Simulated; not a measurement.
Input and command of a calculation (plane waves; scalar-relativistic PAW potentials unless the input names others):

```yaml
crystal:
  lattice:
    - [-2.0220469875, 2.0220469875, 4.387444082]
    - [2.0220469875, -2.0220469875, 4.387444082]
    - [2.0220469875, 2.0220469875, -4.387444082]
  atoms:
    - { symbol: Cd, position: [0.6663224918, 0.6663224918, 0.0] }
    - { symbol: Cd, position: [0.3336775082, 0.3336775082, 0.0] }
    - { symbol: Hg, position: [0.0, 0.0, 0.0] }
basis:
  ecutwfc: 420
kpoints:
  mp_grid: { grid: [16, 16, 16] }
hamiltonian:
  xc: pbe
scf:
  occupations: { method: fixed }
  max_iter: 50
output:
  forces: true
  eigenvalues: true
  stress: true
```

```bash
dft run input.yaml --threads 1 --pin off --max-ram 2560MiB --backend cpu --events-out ev --progress --plain --runs-dir out
```

Abridged log:
```
Pseudopotentials: kind: paw
Pseudopotential: Cd, paw, valence charge 20, recommended cutoff 420 eV (normal)
Pseudopotential: Hg, paw, valence charge 20, recommended cutoff 420 eV (normal)
Functional definition: PBE
Crystal: 3 atoms, lattice volume = 71.755 Å³
Basis set: ecut = 420 eV, 1395 PW (Γ), exchange–correlation on 72×72×72 points (8 copies of the dense FFT grid, shifted against one another)
Bands: 36, of which v1, the nominal top of the filled ones, is band 30 counted from 1 (29 counted from 0)
Symmetry: 16 space group operations
Space group: I4/mmm (ITA 139), of the structure as read, at distance tolerance 4.2e-5 Å
k-points: 349 of 4096
Initial density: superposition of atomic densities (neutral atoms: chi_scale 0, normalization atom), corrected by the library's trained network
Initial wavefunctions: pseudopotential atomic-orbital guess
Functional: x = pbe(κ = 0.804, μ = 0.21951497), c = pbe(β = 0.06672455)
SCF iter   1: F=—  HF=-30321.924567 eV  |F-HF|=—  |Δ(HF+E_count)|=         —  Δρ=1.62e-3  dr2=2.39e-3  ethr=1.77e-3  ⟨swp⟩=4.5  Hψ=38259  notcnv=0  defer=1310
SCF iter   2: F=—  HF=-30321.925400 eV  |F-HF|=—  |Δ(HF+E_count)|=   8.33e-4  Δρ=1.05e-3  dr2=1.13e-3  ethr=3.98e-6  ⟨swp⟩=2.3  Hψ=21288  notcnv=0  defer=1394
SCF iter   3: F=—  HF=-30321.925331 eV  |F-HF|=—  |Δ(HF+E_count)|=   6.94e-5  Δρ=1.77e-4  dr2=1.84e-5  ethr=1.89e-6  ⟨swp⟩=2.1  Hψ=17260  notcnv=0  defer=1395
SCF iter   4: F=—  HF=-30321.925339 eV  |F-HF|=—  |Δ(HF+E_count)|=   7.96e-6  Δρ=7.33e-5  dr2=3.61e-6  ethr=3.07e-8  ⟨swp⟩=2.0  Hψ=20511  notcnv=0  defer=587
SCF iter   5: F=—  HF=-30321.925339 eV  |F-HF|=—  |Δ(HF+E_count)|=   1.35e-7  Δρ=1.92e-5  dr2=2.68e-7  ethr=6.02e-9  ⟨swp⟩=2.0  Hψ=19382  notcnv=0  defer=585
SCF iter   6: F=-30321.925339 eV  HF=-30321.925339 eV  |F-HF|=8.82e-9  |Δ(HF+E_count)|=   2.10e-7  Δρ=5.18e-6  dr2=2.02e-8  ethr=1.67e-10  ⟨swp⟩=9.4  Hψ=58597  notcnv=0
SCF 1 converged in 6 iterations: F = -30321.925339 eV  dr2 = 2.02e-8
SCF converged after 6 iterations
Free energy (F): -30321.925339 eV
Harris-Foulkes:  -30321.925339 eV  (|F-HF|=8.82e-9)
Internal energy: -30321.925339 eV  (E = F + TS)
E sigma→0 (E₀):  -30321.925339 eV
Fermi energy:    15.799118 eV
--- Forces (eV/Å), atoms counted from 1 ---
  atom   1  Cd     0.00000000     0.00000000     0.02292875
  atom   2  Cd     0.00000000     0.00000000    -0.02292875
  atom   3  Hg     0.00000000     0.00000000     0.00000000
--- Stress (GPa, compression-positive) ---
        0.397540       0.000000       0.000000
        0.000000       0.397540       0.000000
        0.000000       0.000000       3.519767
  P = ⅓ Tr σ = 1.4383 GPa (14.383 kbar)
```

Find the fault.

The fault is fixed occupations on a metal: they fill the same number of bands at every k-point, while the true filling differs from point to point (scf.occupations: {"method": "gaussian", "width": 0.1} → {"method": "fixed"}, the first being the value of the sound run). Setting it back cures it. The log, from which this was withheld above, says: «WARN: a fill by count may have filled part of one level: at k-index 335 the highest filled band, 14.970984 eV, and the lowest empty band, 14.970984 eV, stand 5.329e-15 eV apart, within the solve's uncertainty, 3.162e-4 eV. If they are one level, whatever splits it, however little, can move the result. A smearing (`scf.occupations.method` with a `width`) well over the split that the run's distortions make …» The run converged all the same, with an energy at zero smearing 143 meV/atom above the reference's, pressure 1.44 GPa, largest force 0.023 eV/Å, no gap on the mesh, so convergence alone doesn't show that an input is right. A reference run on usual settings, whose relaxation ended at this geometry, converged, and the end of its own relaxation has pressure 0.00 GPa, largest force 0.002 eV/Å, no gap on the mesh.

It took 50 s on 1 thread of Arm Neoverse V1, with other jobs on the host, peak memory 0.78 GiB.